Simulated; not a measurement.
Input

```yaml
crystal:
  lattice:
    - [-4.3202285618, 4.2364542613, 1.7575746427]
    - [4.2364542613, -4.3202285618, 1.7575746427]
    - [2.3954772081, 2.3954772081, -1.9110074275]
  atoms:
    - { symbol: Tl, position: [0.997481775, 0.002518225, 1.0] }
    - { symbol: Tl, position: [0.752518225, 0.247481775, 0.5] }
hamiltonian:
  xc: rpbe
  pseudopotentials:
    kind: paw
    paw:
      Tl: "pseudopotentials/Tl.paw"
basis:
  ecutwfc: 420
  fft_grid_basis: typed
kpoints:
  mp_grid: { grid: [12, 12, 11], shift: [0, 0, 0] }
magnetization:
  spin_polarized: false
scf:
  occupations: { method: fermi_dirac, width: 0.1 }
  lower_state_search: "off"
output:
  stress: true
```

Output

```
Engine: dft, aarch64-unknown-linux-gnu
Pseudopotentials: kind: paw
Pseudopotential: Tl, paw, valence charge 13, recommended cutoff 420 eV (normal) 
Functional definition: RPBE
  parameter kappa = 0.804
  parameter beta = 0.06672455060314922
  exchange = rpbe_x(kappa = kappa, mu = beta*pi^2/3)
  correlation = pbe_c(beta = beta)
Crystal: 2 atoms, lattice volume = 70.681 Å³
Basis set: ecut = 420 eV, 1385 PW (Γ)
Bands: 17, of which v1, the nominal top of the filled ones, is band 13 counted from 1 (12 counted from 0)
Symmetry: 4 space group operations
Space group: C2/c (ITA 15), of the structure as read, at distance tolerance 4.1e-5 Å
k-points: 433 of 1584
Non-local potential: Tl, projectors of the file, l = 0: 2, l = 1: 2, l = 2: 2, l = 3: 1
PAW form: soft (Blöchl's): semilocal exchange-correlation on the pseudo side does not see the compensation charge
PAW frozen core: Tl, regenerated for the run's functional, and the local potential with it (the file was generated under x = pbe(κ = 0.804, μ = 0.2195149727645171), c = pbe(β = 0.06672455060314922))
PAW one-centre angular grid: Tl, 590 points (default); XC on 64 Gauss nodes
Initial density: superposition of atomic densities (neutral atoms: chi_scale 0, normalization atom), corrected by the library's trained network
Initial wavefunctions: pseudopotential atomic-orbital guess
Functional: x = rpbe, c = pbe(β = 0.06672455060314922)
SCF iter   1: F=—  HF=-22918.186230 eV  |F-HF|=—  |Δ(HF+E_count)|=         —  Δρ=1.79e-3  dr2=2.85e-3  ethr=1.77e-3  ⟨swp⟩=5.9  Hψ=34781  notcnv=0
SCF iter   2: F=—  HF=-22918.183456 eV  |F-HF|=—  |Δ(HF+E_count)|=   2.77e-3  Δρ=8.06e-4  dr2=6.34e-4  ethr=1.10e-5  ⟨swp⟩=2.7  Hψ=16372  notcnv=0
SCF iter   3: F=—  HF=-22918.183314 eV  |F-HF|=—  |Δ(HF+E_count)|=   1.42e-4  Δρ=2.29e-4  dr2=5.72e-5  ethr=2.44e-6  ⟨swp⟩=2.0  Hψ=12514  notcnv=0
SCF iter   4: F=—  HF=-22918.183336 eV  |F-HF|=—  |Δ(HF+E_count)|=   2.20e-5  Δρ=8.79e-5  dr2=8.64e-6  ethr=2.20e-7  ⟨swp⟩=2.7  Hψ=13087  notcnv=0
SCF iter   5: F=—  HF=-22918.183342 eV  |F-HF|=—  |Δ(HF+E_count)|=   5.82e-6  Δρ=2.72e-5  dr2=7.02e-7  ethr=3.32e-8  ⟨swp⟩=2.0  Hψ=8716  notcnv=0
SCF iter   6: F=-22918.183343 eV  HF=-22918.183343 eV  |F-HF|=1.03e-8  |Δ(HF+E_count)|=   7.38e-7  Δρ=7.23e-6  dr2=8.42e-8  ethr=3.85e-10  ⟨swp⟩=4.3  Hψ=26446  notcnv=0
SCF 1 converged in 6 iterations: F = -22918.183343 eV  dr2 = 8.42e-8
SCF converged after 6 iterations
Free energy (F): -22918.183343 eV
Harris-Foulkes:  -22918.183343 eV  (|F-HF|=1.03e-8)
Internal energy: -22918.135167 eV  (E = F + TS)
E sigma→0 (E₀):  -22918.159255 eV
Entropy (-TS):   -0.048176 eV (-24.088 meV/atom)
Fermi energy:    7.915687 eV
--- Per-component energies (eV) ---
  E_band       = -47.968370
  E_kinetic    = 665.100426
  E_local      = -2000.503654  (includes V_loc(G=0)·N_el)
  E_nonlocal   = 633.607624
  E_hartree    = 740.002870
  E_xc         = -461.214658
  E_vxc        = -281.966978  (∫ρ·V_xc dr)
  E_paw        = -20357.190485  (= ΣΔE_a)
  E_vpaw       = -544.218670  (= ΣTr[D̂ρ^β])
  E_aug_tail   = 0.000068  (compensation charges beyond the density's cutoff)
  E_ewald      = -2138.135393
  E_core_change = 0.198036  (= ΣΔE_core)
  E_smearing   = -0.048176  (= −TS)
  E_closure    = -0.000000  (closes the sum)
  Σ components = -22918.183343   (vs F -22918.183343, Δ=0.00e0)
--- Stress (GPa, compression-positive) ---
       -0.662623      -0.035306       0.027916
       -0.035306      -0.662623       0.027916
        0.027916       0.027916      -0.664268
  P = ⅓ Tr σ = -0.6632 GPa (-6.632 kbar)
```

The RPBE equation of state behind this (2 atoms in its input) took 22 s of wall time on 2 threads of Arm Neoverse N1. The host was shared, so the time is rough. The program was a development build.
